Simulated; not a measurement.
Method: DFT PBE, scalar-relativistic, plane waves, PAW. Settings: cutoff 420 eV, Γ-centred meshes spaced at most about 0.3 Å⁻¹, and about 0.25 Å⁻¹ or finer for metals (2π included), Gaussian smearing. No spin polarisation.

These are static total energies at zero pressure.

**Question.** Order these relaxed structures of Y₃SiO by energy, lowest first, with the energy over the lowest of them.
A.

```
CELL_PARAMETERS angstrom
4.66093 0.00000 0.00000
0.00000 4.66093 0.00000
0.00000 0.00000 4.66093
ATOMIC_POSITIONS crystal
Y 0.50000 0.00000 0.00000
Y 0.00000 0.50000 0.00000
Y 0.00000 0.00000 0.50000
Si 0.50000 0.50000 0.50000
O 0.00000 0.00000 0.00000
```

B.

```
CELL_PARAMETERS angstrom
11.45344 0.00000 0.00000
0.00000 2.04546 5.71210
0.00000 -2.04546 5.71210
ATOMIC_POSITIONS crystal
Y 0.34210 0.66380 0.66380
Y 0.65790 0.66380 0.66380
Y 0.00000 0.08673 0.08673
Y 0.50000 0.96509 0.96509
Y 0.15791 0.37032 0.37032
Y 0.84209 0.37032 0.37032
Si 0.24644 0.02244 0.02244
Si 0.75356 0.02244 0.02244
O 0.00000 0.27119 0.27119
O 0.50000 0.55854 0.55854
```

C.

```
CELL_PARAMETERS angstrom
4.66327 0.00000 0.00000
0.00000 4.66327 0.00000
0.00000 0.00000 7.44393
ATOMIC_POSITIONS crystal
Y 0.50000 0.00000 0.78298
Y 0.00000 0.50000 0.78298
Y 0.00000 0.00000 0.35609
Si 0.00000 0.00000 0.99597
O 0.50000 0.50000 0.77199
```

**Answer.** A (0 meV/atom), B (39 meV/atom), C (575 meV/atom). Forms: A antiperovskite type, Pm-3m; B Amm2; C P4mm. Counting Si or Y atoms around O (for each partner element, those within 1.25 times its shortest distance or 1.15 times the sum of covalent radii, where it is the nearest in units of that sum or under 1.3; a slash parts the counts of unlike sites): A has O 6; B has O 3/4; C has O 4. Origin: A and C, invented; B, invented, then shaken at random and relaxed again. Shaken at random and relaxed again, A came back.

A magnetic state wasn't ruled out in cells without spin, among them Pm-3m, P4mm. Cells without such a test can be saddle points. Some structure types and database cells were kept out of the candidates from the start, so a known form may be missing.
